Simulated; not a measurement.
Structure: GaAs as a honeycomb monolayer, at its r2SCAN minimum. In-plane lattice: a = 3.994 Å, b = 3.994 Å, γ = 120.0°; thickness between the outer nuclei 0.52 Å. Around Ga lie 3 As at 2.36 Å; around As lie 3 Ga at 2.36 Å.

```xyz
2
Lattice="3.9939 0.0000 0.0000 -1.9970 3.4588 0.0000 0.0000 0.0000 24.6000" Properties=species:S:1:pos:R:3 pbc="T T F"
Ga    0.0000    2.3059    7.9420
As    1.9970    1.1529    8.4580
```
The sheet repeats along a and b alone.

3 runs of the program on this cell differ in the functional (and in the settings that go with it). Levels are in eV from each run's valence top; v1 is the last filled band, c1 the first empty one.

Run A, mean stress -0.8 N/m (compression positive):

| point | v5 | v3 | v1 | c1 | c2 | c3 |
| --- | --- | --- | --- | --- | --- | --- |
| Γ | -14.52 | -2.51 | -0.23 | 1.01 | 3.54 | 4.98 |
| M | -14.49 | -6.17 | -0.52 | 1.75 | 2.52 | 6.50 |
| K | -14.49 | -6.19 | 0.00 | 1.83 | 5.45 | 6.46 |

Run B, mean stress -0.1 N/m (compression positive):

| point | v5 | v3 | v1 | c1 | c2 | c3 |
| --- | --- | --- | --- | --- | --- | --- |
| Γ | -15.88 | -2.64 | -0.22 | 2.18 | 4.38 | 5.65 |
| M | -15.85 | -6.47 | -0.52 | 2.58 | 3.50 | 7.44 |
| K | -15.85 | -6.47 | 0.00 | 2.63 | 6.43 | 7.76 |

Run C, mean stress +0.3 N/m (compression positive):

| point | v5 | v3 | v1 | c1 | c2 | c3 |
| --- | --- | --- | --- | --- | --- | --- |
| Γ | -17.13 | -2.75 | -0.25 | 2.70 | 4.72 | 5.86 |
| M | -17.10 | -6.71 | -0.54 | 3.17 | 4.01 | 7.72 |
| K | -17.10 | -6.71 | 0.00 | 3.23 | 6.87 | 8.38 |

**Question.** Match the runs to LDA, r2SCANh, PBE0.

**Answer.** A is LDA, B is r2SCANh, C is PBE0. In order of the gap: LDA 1.01, r2SCANh 2.18, PBE0 2.70 eV.

These are computed values for a spin-unpolarised cell that may be hypothetical; none is a measurement.

The runs are scalar-relativistic, without spin-orbit coupling.

The program warns that its thresholds are loose for a hybrid's stress.

The meshes of the hybrids are coarse, so their gaps aren't converged to the digits shown.

Wall time of the runs with 2 atoms in the input: LDA single point, 5.3 s on 2 threads; PBE band structure, 8 s on 2 threads; r2SCAN relaxation, 12 s on one NVIDIA H100 GPU, with 2 threads; PBE relaxation, 20 s on one NVIDIA H100 GPU, with 2 threads; r2SCANh single point, 37 s on one NVIDIA H100 GPU, with 2 threads; PBE0 single point, 48 s on one NVIDIA H100 GPU, with 2 threads. They ran on 2 threads of AMD EPYC 7R13 (Zen 3), plus one NVIDIA H100 GPU for 4 of the runs. Each time covers all that its run computed. The hosts were shared, so the times are rough. The program was a development build.
